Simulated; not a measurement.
Consider a crystal of Sm2C3 in space group Pm-3m (No. 221), with Sm on 1b and 1a; C on 3c.

Level of theory: DFT PBE, scalar-relativistic, plane waves, PAW, and for the lanthanide a 4f-in-core norm-conserving potential. Cutoff 690 eV, Γ-centred mesh, Gaussian smearing, no spin polarisation.

The zero of energy is the elements' standard structures at the same level; no fitted shifts are applied.

Problem. Predict the relaxed structure.

Solution.

Space group Pm-3m (No. 221). a = 4.442 Å, b = 4.442 Å, c = 4.442 Å, α = 90.00°, β = 90.00°, γ = 90.00°
| atom | site | symmetry | x | y | z |
| --- | --- | --- | --- | --- | --- |
| Sm | 1b | m-3m | 0.5000 | 0.5000 | 0.5000 |
| Sm | 1a | m-3m | 0.0000 | 0.0000 | 0.0000 |
| C | 3c | 4/mm.m | 0.0000 | 0.5000 | 0.5000 |

Sm on its first site has 6 C at 2.22 Å; Sm on its second site is surrounded by 12 C at 3.14 Å; C is surrounded by 2 Sm at 2.22 Å, 4 Sm at 3.14 Å and 8 C at 3.14 Å.

Problem. And its energy and gap?

Solution. The formation energy is +1.64 eV/atom. The gap on the 8×8×8 mesh of the 5-atom cell is 0 eV (a metal). A positive value: parting into the elements would lower its energy.

The last run used Gaussian smearing of 0.10 eV. The reference form of C is held partly by dispersion forces, which this level lacks. Symmetry constrained the relaxation, so the result can be a saddle point. Another cell of Sm2C3 relaxed alike, in P4/mmm, lies 1.56 eV/atom lower, so this cell isn't the stable form at this level.

The lanthanide is trivalent by construction, without f bands, f moments or other valences. The reference runs of the other elements, and any phases without the lanthanide, used 420 eV, which shifts energies against them by under 10 meV/atom. The lanthanide's reference is the lowest of its hcp, dhcp and fcc cells.

Wall time of the runs with 5 atoms in the input, where recorded: PBE single point, 6.3 s; PBE cell relaxation (3 runs), 20 s to 9.4 min each. They ran on one thread of Intel Xeon at 2.5 GHz (Skylake/Cascade Lake). Launch command: `dft run input.yaml --threads 1 --pin off --max-ram 2560MiB --backend cpu --events-out ev --progress --plain --runs-dir out`. This isn't a like-for-like benchmark. The hosts were shared, so the times are rough. The program was a development build.
